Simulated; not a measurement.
RbCaCl3 (cubic perovskite), relaxed with r2SCAN in a plane-wave code. Space group Pm-3m (No. 221), cubic; a = 5.368 Å in the conventional setting, 30.94 Å³ an atom. Rb has 12 Cl at 3.80 Å; Ca has 6 Cl at 2.68 Å; Cl has 2 Ca at 2.68 Å and 4 Rb at 3.80 Å.

The axes x, y and z are those of this cell:
```
Rb Ca Cl
1.0
     5.36804    0.00000    0.00000
     0.00000    5.36804    0.00000
     0.00000    0.00000    5.36804
Rb Ca Cl
1 1 3
Direct
  0.00000 0.00000 0.00000
  0.50000 0.50000 0.50000
  0.50000 0.50000 0.00000
  0.50000 0.00000 0.50000
  0.00000 0.50000 0.50000
```

Unstrained: The PBE gap is indirect, 5.039 eV (R to Γ), below the direct gap of 5.303 eV at Γ. The r2SCAN gap is indirect, 5.743 eV (R to Γ), below the direct gap of 6.017 eV at Γ. With HSE06 the valence top lies at R and the conduction bottom at Γ, 6.330 eV higher; the smallest vertical gap, at Γ, is 6.606 eV. Meshes: PBE 6×6×6, r2SCAN 6×6×6, HSE06 4×4×4. Strains are changes of length per length. After each strain the atoms were relaxed again with r2SCAN within the symmetry that the strain leaves, so tilts or polar shifts that break it weren't tested; points keep the names that they have in the unstrained zone. The cell comes from a prototype generator: it can be a known phase or a hypothetical one. Spin polarisation is off.

Problem. Apply uniaxial -3.0 % along x, other directions held. How far does the gap move, against the unstrained cell?

Solution. PBE: the gap goes from 5.039 to 5.107 eV (+0.068 eV). r2SCAN: the gap goes from 5.743 to 5.811 eV (+0.068 eV). HSE06: the gap goes from 6.330 to 6.402 eV (+0.072 eV). The r2SCAN energy rises by 6.2 meV an atom.

Problem. For epitaxial +5.0 % in the xy plane, how far does the free direction move, and what happens to the gap?

Solution. The normal strain at zero normal stress is -1.35 %, 0.27 of the in-plane strain with the sign turned. HSE06: the gap goes from 6.330 to 6.067 eV (-0.263 eV).

Problem. Estimate what isotropic -1.5 % on every length does to the gap.

Solution. PBE: the gap goes from 5.039 to 5.164 eV (+0.125 eV). r2SCAN: the gap goes from 5.743 to 5.869 eV (+0.126 eV). HSE06: the gap goes from 6.330 to 6.461 eV (+0.131 eV). The r2SCAN energy rises by 5.8 meV an atom.

Problem. Estimate what isotropic +5.0 % on every length does to the gap.

Solution. HSE06: the gap goes from 6.330 to 5.917 eV (-0.413 eV).

The meshes of the hybrids are coarse, so their gaps aren't converged to the digits shown.

Wall time of the runs with 5 atoms in the input: PBE single point (3 runs), 4 to 7 s each; r2SCAN single point (3 runs), 10 to 18 s each; HSE06 single point (5 runs), 1.7 to 3.2 min each. They ran on 2 threads (processor not recorded). Each time covers all that its run computed. The program was a development build.
